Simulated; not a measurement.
Input and output of a single-point calculation on Al₂SbP, ordered on the zincblende lattice (Pmm2) with 4 atoms a cell (HSE06). The cell was relaxed with r2SCAN and then strained (uniaxial -2.91 % along x, other directions held), with the atoms relaxed again with r2SCAN; k points keep the names of the unstrained zone.

```yaml
crystal:
  lattice:
    - [3.9940784962, 0.0, 0.0]
    - [0.0, 4.1137897787, 0.0]
    - [0.0, 0.0, 5.832621801]
  atoms:
    - { symbol: P, position: [0.0, 0.0, -0.0020798843] }
    - { symbol: Al, position: [0.0, 0.5, 0.780060275] }
    - { symbol: Sb, position: [0.5, 0.5, 0.4976620946] }
    - { symbol: Al, position: [0.5, 0.0, 0.2243575148] }
kpoints:
  mp_grid: { grid: [4, 4, 4] }
  band_path:
    path:
      - [0.0, 0.0, 0.0]
      - [0.0, 0.5, 0.0]
      - [0.5, 0.5, 0.0]
      - [0.0, 0.0, 0.5]
      - [0.0, 0.5, 0.5]
      - [0.5, 0.5, 0.5]
    npoints: 1
hamiltonian:
  xc: hse06
scf:
  occupations: { method: fixed }
  n_extra_bands: 5
output:
  forces: true
  stress: true
  eigenvalues: true
```

In the abridged output below, numbers in square brackets stand for lines, or ends of lines, that were taken out.
```
Pseudopotential: P, paw, valence charge 5, recommended cutoff 420 eV (normal)
Pseudopotential: Al, paw, valence charge 3, recommended cutoff 420 eV (normal)
Pseudopotential: Sb, paw, valence charge 15, recommended cutoff 420 eV (normal)
Functional definition: HSE06
Crystal: 4 atoms, lattice volume = 95.835 Å³
Basis set: ecut = 420 eV, 1883 PW (Γ)
Bands: 18, of which v1, the nominal top of the filled ones, is band 13 counted from 1 (12 counted from 0)
Symmetry: 4 space group operations
Space group: Pmm2 (ITA 25)
[1]
Exchange kernel: α = 0.2500, screened, ω = 0.2079 Å⁻¹, Wigner–Seitz truncation, v(0) = 1039.4758 eV·Å³, q-mesh 4×4×4
hybrid outer 1: dexx = +6.608e-3 eV, tail = 2.08e-5 eV
hybrid outer 2: dexx = +2.781e-7 eV, tail = 1.03e-8 eV, Δε = 8.21e-4 eV, ΔF = 1.26e-3 eV/Å
Free energy (F): -8322.184767 eV
Fermi energy:    6.108575 eV
--- Forces (eV/Å), atoms counted from 1 ---
[2]
--- Stress (GPa, compression-positive) ---
        4.268304       0.000000       0.000000
        0.000000       0.950681       0.000000
        0.000000       0.000000       1.037304
  P = ⅓ Tr σ = 2.0854 GPa (20.854 kbar)
```

**Question.** What stood in the gaps? They hold the forces, the count of irreducible k points.

**Answer.**
```
[1]
k-points: 27 of 64 (time reversal used)
[2]
  atom   1  P       0.00000      0.00000      0.00077
  atom   2  Al      0.00000      0.00000    -0.01644
  atom   3  Sb      0.00000      0.00000      0.00252
  atom   4  Al      0.00000      0.00000      0.01313
```

bands.tsv, columns around the gap (it counts bands from 0):
```tsv
# k_distance	band_8	band_9	band_10	band_11	band_12	band_13	band_14	band_15	band_16
# fermi_ev = 6.108575
# [0, 0, 0] at k_distance = 0.000000
# [0, 0.5, 0] at k_distance = 0.763674
# [0.5, 0.5, 0] at k_distance = 1.550236
# [0, 0, 0.5] at k_distance = 2.771708
# [0, 0.5, 0.5] at k_distance = 3.535382
# [0.5, 0.5, 0.5] at k_distance = 4.321945
# levels_relative_to = fermi_ev
0.000	-3.335	-3.017	-0.603	-0.315	0.000	1.028	2.058	3.299	3.972
0.764	-5.304	-3.705	-3.694	-2.296	-0.373	3.045	4.074	5.461	5.888
1.550	-6.575	-3.273	-2.936	-2.915	-2.586	0.962	1.835	1.984	2.046
2.772	-3.751	-2.965	-2.687	-1.281	-0.883	2.114	2.356	3.947	4.316
3.535	-6.399	-2.265	-1.556	-1.428	-0.216	1.941	2.840	4.215	4.424
4.322	-6.243	-3.945	-3.896	-3.678	-3.543	4.207	4.324	5.334	5.470
```
In order the rows are Γ, X, M, Z, R, A.

With HSE06 the valence top lies at Γ and the conduction bottom at M, 0.96 eV higher; the smallest vertical gap, at Γ, is 1.03 eV. With the atoms held, the mean pressure is +2.1 GPa (compression positive). The stress of a hybrid is loosely converged here.

Command: `dft run input.yaml --threads 4 --pin off --max-ram 3686MiB --backend cpu --events-out ev --progress --plain --runs-dir out`.

The cell comes from a prototype generator: it can be a known phase or a hypothetical one. Spin polarisation is off.

No spin-orbit coupling is included; it can move band edges with weight on the heavy atoms by tenths of an eV.

The meshes of the hybrids are coarse, so their gaps aren't converged to the digits shown.

The HSE06 single point behind this (4 atoms in its input) took 52 s of wall time on 4 threads (processor not recorded). The program was a development build.
